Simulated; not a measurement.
Mg2SO as one 4-atom ordering (R3m) on the zincblende lattice, relaxed with r2SCAN. It is trigonal, R3m (No. 160); a = 3.594 Å, c = 18.089 Å in the conventional setting, 16.86 Å³ an atom. O is surrounded by 4 Mg at 1.96–2.15 Å; S is surrounded by 4 Mg at 2.34–2.43 Å; Mg is surrounded by 3 O at 2.15 Å and 1 S at 2.43 Å; Mg is surrounded by 1 O at 1.96 Å and 3 S at 2.34 Å.

The questions ask for values computed with a PAW code on this geometry. No spin polarisation. The prototype was imposed, so other structures may be more stable.

Given (8×8×8 mesh): PBE gives a direct gap of 1.31 eV at Γ.

Q: How does the gap change from PBE to r2SCAN (8×8×8)?

A: With r2SCAN the gap is 1.85 eV and direct, at Γ. The gap differs by +0.54 eV from PBE's.

Q: How does the gap change from PBE to HSE06 (6×6×6)?

A: HSE06 gives a direct gap of 2.36 eV at Γ. The gap differs by +1.05 eV from PBE's.

Q: What does PBE0 give for the gap (6×6×6 mesh)?

A: PBE0 gives a direct gap of 3.05 eV at Γ. The gap differs by +1.74 eV from PBE's.

Q: How strongly does the crystal screen a field with clamped ions (r2SCAN)?

A: The clamped-ion dielectric constant comes out as 3.63 along x and y, 3.53 along z. Born charges, averaged over directions: O -2.02, S -1.73, Mg +1.69 to +2.06 e.

Cost: 7 timed runs behind this (inputs of 4 atoms) took 5.7 s to 4.6 min of wall time each (median 37 s), on 2 threads of Arm Neoverse V2. Of these: PBE band structure, 5.7 s; PBE relaxation, 25 s; r2SCAN relaxation, 37 s; PBE0 single point, 2.1 min. The times give a sense of scale, and aren't a controlled comparison. The hosts were shared with other jobs. The program was a development build.
